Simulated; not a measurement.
# What a trial cell of SnAs3 relaxes into

All numbers below come from an electronic-structure code, DFT PBE, scalar-relativistic, plane waves, PAW. Cutoff 420 eV, Γ-centred k mesh, Gaussian smearing, no spin polarisation in the final step.

The start puts SnAs3 on the BiF3 (D0_3) structure type (Fm-3m, No. 225), with Sn in place of Bi, As in place of F, at a guessed volume.

```
Sn As
1.0
     0.00000    3.69223    3.69223
     3.69223    0.00000    3.69223
     3.69223    3.69223    0.00000
Sn As
1 3
Direct
  0.00000 0.00000 0.00000
  0.50000 0.50000 0.50000
  0.25000 0.25000 0.25000
  0.75000 0.75000 0.75000
```

Steps on the 4×4×4 mesh (4 atoms). 6 of 6 steps are shown, and the free energy counts from the last. Trial steps that were taken back and renewals of the plane-wave basis can be among the rows.

| step | ΔF (meV/atom) | V (Å³/atom) | P (GPa) |
| --- | --- | --- | --- |
| 1 | 149.9 | 25.17 | -8.03 |
| 2 | 14.2 | 21.66 | -3.57 |
| 3 | 11.0 | 19.49 | 4.13 |
| 4 | -0.3 | 20.60 | -0.53 |
| 5 | -0.6 | 20.45 | 0.00 |
| 6 | 0.0 | 20.45 | -0.01 |

Steps on the 12×12×12 mesh (4 atoms). 4 of 5 steps are shown, and the free energy counts from the last.

```csv
step,ΔF (meV/atom),V (Å³/atom),P (GPa)
1,2.9,20.45,1.82
2,1.5,21.34,-1.15
3,0.1,20.99,-0.06
5,0.0,20.97,0.00
```

A final relaxation ran on a 12×12×12 mesh. The relaxed crystal, Fm-3m (No. 225):

```cif
data_structure
_symmetry_space_group_name_H-M 'Fm-3m'
_symmetry_Int_Tables_number 225
_cell_length_a 6.9485
_cell_length_b 6.9485
_cell_length_c 6.9485
_cell_angle_alpha 90.000
_cell_angle_beta 90.000
_cell_angle_gamma 90.000
_cell_volume 335.48
loop_
_atom_site_label
_atom_site_type_symbol
_atom_site_symmetry_multiplicity
_atom_site_Wyckoff_symbol
_atom_site_fract_x
_atom_site_fract_y
_atom_site_fract_z
_atom_site_occupancy
Sn1 Sn 4 a 0.00000 0.00000 0.00000 1
As1 As 4 b 0.50000 0.00000 0.00000 1
As2 As 8 c 0.25000 0.75000 0.75000 1
```

```
Volume per atom          : 20.97 Å³
Density                  : 6.80 g/cm³
Energy over the elements : 0.35 eV/atom
Gap on the 12×12×12 mesh : 0 eV (a metal)
```

Formation energies are uncorrected and refer to the elements' standard structures at the same level.

The final run used a 12×12×12 mesh on its 4-atom cell and 0.10 eV smearing. For metals, differences of a few meV/atom aren't resolved.

A structure relaxed within its symmetry needn't be a true minimum.

Cost: 3 runs of about 2.2 core-minutes in all, on Intel Xeon Processor @ 2.50GHz (Skylake/Cascade Lake) (shared hosts).